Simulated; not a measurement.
## NiPt₂: computed properties

Method: DFT PBE, scalar-relativistic, plane waves, PAW.

Plane waves to 420 eV, a k mesh through Γ of 12×12×8 on the computed 6-atom cell and Gaussian smearing (0.10 eV); collinear spin from starting moments 1.0 1.0 0.5 0.3 0.3 0.3 μB.

The structure is relaxed at this level of theory with its symmetry kept, and needn't be the ground state of this composition.

```cif
data_structure
_symmetry_space_group_name_H-M 'P-62m'
_symmetry_Int_Tables_number 189
_cell_length_a 4.7201
_cell_length_b 4.7201
_cell_length_c 4.4721
_cell_angle_alpha 90.000
_cell_angle_beta 90.000
_cell_angle_gamma 120.000
_cell_volume 86.29
loop_
_atom_site_label
_atom_site_type_symbol
_atom_site_symmetry_multiplicity
_atom_site_Wyckoff_symbol
_atom_site_fract_x
_atom_site_fract_y
_atom_site_fract_z
_atom_site_occupancy
Ni1 Ni 2 c 0.66667 0.33333 0.00000 1
Pt1 Pt 1 a 0.00000 0.00000 0.00000 1
Pt2 Pt 3 g 0.33857 0.00000 0.50000 1
```

```json
{
  "Space group": "P-62m (No. 189)",
  "Volume per atom": "97.1 bohr³",
  "Formation energy from the elements' standard states (uncorrected)": "+0.004 eV/atom",
  "Kohn–Sham band gap": "none (metal)",
  "Density of states at the Fermi level": "10.5 states/eV per cell",
  "Orbital (Löwdin) character within 0.5 eV of the Fermi level": "Pt 5d 50 %, Ni 3d 44 %",
  "Bader charge by site (e)": "Ni (2 in the cell) 0.38, Pt (1 in the cell) -0.25, Pt (3 in the cell) -0.17",
  "Total moment": "3.03 μB per cell",
  "Moment by site (μB)": "Ni1 0.91, Ni2 0.91, Pt3 0.43, Pt4 0.29, Pt5 0.29, Pt6 0.29"
}
```

Spin-orbit coupling is left out, which matters for the bands of heavy elements.

Only this magnetic start was tried.

The cell was found from a structure generator's guess, not taken from experiment. Löwdin shares on free-atom orbitals overweight diffuse shells.

Time and hardware: of two of the runs behind this (inputs of 6 atoms), the shorter took 3.8 min of wall time and the longer 8.2 min, on 4 threads of Intel Xeon at 2.5 GHz (Skylake/Cascade Lake). Among them: PBE cell relaxation, 8.2 min. Launch command: `dft run input.yaml --threads 4 --pin off --max-ram 8192MiB --backend cpu --events-out ev --progress --plain --runs-dir out`. The hosts were shared, so the times are rough. The program was a development build.
